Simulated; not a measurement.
# AlCo (Pm-3m): relaxations under a series of pressures from a Python script

How does AlCo (Pm-3m) give way under pressure? Wanted for AlCo (Pm-3m): relaxations under a series of pressures.

All numbers are computed with the Python package of the program. Level of theory: DFT PBE, plane waves, PAW.

**Experimental background.**

From a printed reference work, monograph, for a bulk crystal of AlCo: lattice constant a 2.86 Å.

The results are compared with them further down.

**1. The structure**

The structure is cubic, space group Pm-3m (No. 221). Conventional cell: a = 2.819 Å, b = 2.819 Å, c = 2.819 Å, α = 90.00°, β = 90.00°, γ = 90.00°. Around Al (site symmetry m-3m) lie 8 Co at 2.44 Å. Co (site symmetry m-3m) is surrounded by 8 Al at 2.44 Å.

The script holds or builds the structure itself.

**2. The script**

run_compress.py

```python
import warnings

import dft
from ase import Atoms
import numpy as np

def edges_and_angles(cell):
    cell = np.asarray(cell)
    a, b, c = np.linalg.norm(cell, axis=1)
    cosines = cell[1] @ cell[2] / (b * c), cell[0] @ cell[2] / (a * c), cell[0] @ cell[1] / (a * b)
    return (a, b, c, *np.degrees(np.arccos(cosines)))


def main() -> None:
    warnings.simplefilter("ignore", dft.DeckWarning)

    atoms = Atoms(
        ["Al", "Co"],
        scaled_positions=[
            (0.0, 0.0, 0.0),
            (0.5, 0.5, 0.5),
        ],
        cell=[
            (2.819403, 0.0, 0.0),
            (0.0, 2.819403, 0.0),
            (0.0, 0.0, 2.819403),
        ],
        pbc=True,
    )
    atoms.set_initial_magnetic_moments([0.0, 2.5])
    system = dft.Crystal.from_ase(atoms)

    model = (
        system.calculation()
        .scf(tolerance=1e-07)
        .kpoints(density=3.4)
        .basis(31 * dft.Ry)
        .occupations(dft.OccupationsMethod.COLD)
        .functional("PBE")
        .spin("collinear")
    )

    rows = []
    for pressure in [0, 2, 4, 6, 8]:
        outcome = model.relax(cell=True, pressure=pressure, force_tolerance=0.01).run(threads=1)
        cell = outcome.lattice.cell_ang
        n_atoms = len(outcome.lattice.sites)
        volume = abs(np.linalg.det(cell)) / n_atoms
        enthalpy = outcome.report["free_energy_ev"] / n_atoms + pressure * volume / 160.21766
        rows.append((pressure, volume, enthalpy, *edges_and_angles(cell)))
        print(f"{pressure} GPa done: {volume:.4f} A^3/atom")

    print(" P (GPa)  V (A^3/atom)  H (eV/atom)     a       b       c")
    for row in rows:
        print("{:8.1f} {:12.4f} {:14.5f} {:7.4f} {:7.4f} {:7.4f}".format(*row[:6]))
    p, v = np.array([row[0] for row in rows], float), np.array([row[1] for row in rows])
    print("mean bulk modulus between rows (GPa):", np.round(-np.diff(p) / np.diff(np.log(v)), 1))


if __name__ == "__main__":
    main()
```

**3. What the engine is handed**

The engine receives this input (first run):

```yaml
crystal:
  lattice:
    - [2.819403, 0.0, 0.0]
    - [0.0, 2.819403, 0.0]
    - [0.0, 0.0, 2.819403]
  atoms:
    - { symbol: Al, position: [0.0, 0.0, 0.0], spin: 0.0 }
    - { symbol: Co, position: [0.5, 0.5, 0.5], spin: 2.5 }
basis:
  ecutwfc: 421.77648681281397
kpoints:
  mp_grid:
    kspacing: 0.29411764705882354
hamiltonian:
  xc: pbe
magnetization:
  spin_polarized: true
scf:
  convergence:
    dr2_threshold: 1.0e-07
  occupations:
    method: cold
relax:
  f_tol: 0.01
  cell:
    p_target: 0.0
```

**4. Running it**

The run is started by

```
> python run_compress.py
```

What it wrote:

```text
RunWarning: the starting moments were not kept: the SCF closed with an absolute magnetisation of 6.0e-6 μB, where they sum to 2.5 μB in size (1 site). That is at most 0.1 of that sum. Measured as dr2_m measures the in/out step, that magnetisation stands 6.5e-11 eV from none, at or under the dr2_threshold of 1.0e-7 eV: it is no larger than a step whose dr2_m would equal this threshold. The system [...]
0 GPa done: 11.5971 A^3/atom
2 GPa done: 11.4695 A^3/atom
4 GPa done: 11.3506 A^3/atom
6 GPa done: 11.2399 A^3/atom
8 GPa done: 11.1331 A^3/atom
 P (GPa)  V (A^3/atom)  H (eV/atom)     a       b       c
     0.0      11.5971    -2832.41648  2.8519  2.8519  2.8519
     2.0      11.4695    -2832.27250  2.8414  2.8414  2.8414
     4.0      11.3506    -2832.13006  2.8315  2.8315  2.8315
     6.0      11.2399    -2831.98906  2.8223  2.8223  2.8223
     8.0      11.1331    -2831.84942  2.8133  2.8133  2.8133
mean bulk modulus between rows (GPa): [180.8 191.8 204.  209.5]
```

(Warnings from the package without file and line, shortened, repeats left out.)

Wall time 48 s (1 thread of Intel Xeon Platinum 8259CL at 2.50GHz (Skylake/Cascade Lake), shared host); peak memory 0.41 GiB.

**5. What each run gave**

From the records of these 5 runs:

```
run  pressure asked (GPa)  energy from run 1 (meV/atom)  final volume (Å³/atom)  pressure (GPa)  SCF cycles in all  CPU time (s)
  1                     0                          0.00                   11.60            0.00                 60            13
  2                     2                          0.81                   11.47            2.03                 50            10
  3                     4                          3.04                   11.35            4.04                 41             8
  4                     6                          6.50                   11.24            6.00                 37           7.8
  5                     8                         11.17                   11.13            8.00                 38           7.9
```

Energies are free energies F = E - TS of the smeared occupations. 

**6. The relaxation of run 1, step by step**

The steps of the relaxation:

| step | E - E(step 1) (eV/cell) | largest force component (eV/Å) | pressure (GPa) | volume (Å³) |
| --- | --- | --- | --- | --- |
| 1 | 0.0000 | 0.0000 | 6.63 | 22.41 |
| 2 | -0.0122 | 0.0000 | 2.86 | 22.84 |
| 3 | -0.0151 | 0.0000 | 0.14 | 23.17 |
| 4 | -0.0151 | 0.0000 | 0.00 | 23.19 |
| 5 | -0.0157 | 0.0000 | 0.05 | 23.19 |
| 6 | -0.0157 | 0.0000 | 0.00 | 23.19 |
| 7 | -0.0157 | 0.0000 | 0.00 | 23.19 |

Step 1 is the start. Steps 5, 7 each repeat the geometry before them on a plane-wave basis chosen anew, so the energy can jump there without any move.

«Before» is this run's own start.

|  | before | after | change |
| --- | --- | --- | --- |
| a (Å) | 2.819 | 2.852 | +1.2 % |
| b (Å) | 2.819 | 2.852 | +1.2 % |
| c (Å) | 2.819 | 2.852 | +1.2 % |
| volume (Å³/atom) | 11.21 | 11.60 | +3.5 % |
| shortest distance (Å) | 2.442 | 2.470 | +1.2 % |
| space group (0.01 Å) | Pm-3m | Pm-3m | same |

The run keeps the 48 symmetry operations of the start, so it could not have lowered the symmetry.

**7. How the relaxation of run 5 went**

The steps of the relaxation:

| step | energy from step 1 (eV/cell) | largest force component (eV/Å) | pressure (GPa) | volume (Å³) |
| --- | --- | --- | --- | --- |
| 1 | 0.0000 | 0.0000 | 6.63 | 22.41 |
| 2 | 0.0038 | 0.0000 | 7.45 | 22.32 |
| 3 | 0.0065 | 0.0000 | 8.01 | 22.27 |
| 4 | 0.0066 | 0.0000 | 8.00 | 22.27 |

Step 1 is the start. Step 4 repeats the geometry before it on a plane-wave basis chosen anew for that cell, so its energy need not be comparable with the rows above.

«Before» is this run's own start.

|  | before | after | change |
| --- | --- | --- | --- |
| a (Å) | 2.819 | 2.813 | -0.2 % |
| b (Å) | 2.819 | 2.813 | -0.2 % |
| c (Å) | 2.819 | 2.813 | -0.2 % |
| volume (Å³/atom) | 11.21 | 11.13 | -0.6 % |
| shortest distance (Å) | 2.442 | 2.436 | -0.2 % |
| space group (0.01 Å) | Pm-3m | Pm-3m | same |

The run keeps the 48 symmetry operations of the start, so it could not have lowered the symmetry.

Under a set pressure the enthalpy E + pV is minimised, so E itself may rise.

**8. What came out**

| quantity | value |
| --- | --- |
| bulk modulus between neighbouring pressures | 180.8 to 209.5 GPa |
| runs compared | 5 |
| range of energy | 11.17 meV/atom |

**Reading.** The crystal stiffens as it is compressed. The volume falls from 11.60 Å³ an atom at 0 GPa to 11.13 at 8 GPa, by 4.0 %. Between 0 and 2 GPa, -V dP/dV is about 181 GPa, a mean over that step. A measured lattice constant a of AlCo is 2.86 Å (a printed reference work, monograph); the calculated 2.852 Å misses it by -0.3 %. That is the cell relaxed with PBE, without thermal expansion or zero-point motion. In run 1, the volume grew by 3.5 % over 4 moves, and the space group stayed Pm-3m. In run 5, over 2 moves the cell shrank by 0.6 % in volume under the 8 GPa asked, and the space group stayed Pm-3m. Caveats:
- The SCF didn't keep the moments it started from (some shrank, vanished or turned); what is printed is the state reached.
- At a fixed pressure a relaxation lowers the enthalpy F + PV, while F alone can rise.
- The mesh is modest for a metal, so energies can be off by several to tens of meV an atom and pressures by half a GPa or more; differences at equal mesh fare better.
- This cell is a computed structure, which may not be the phase found in nature.
- Symmetry holds the cell in this phase, so another phase that may be stable under pressure is not reached. The starting moments were not kept in at least one run, so it stands on a weaker or other magnetic state than the one typed.
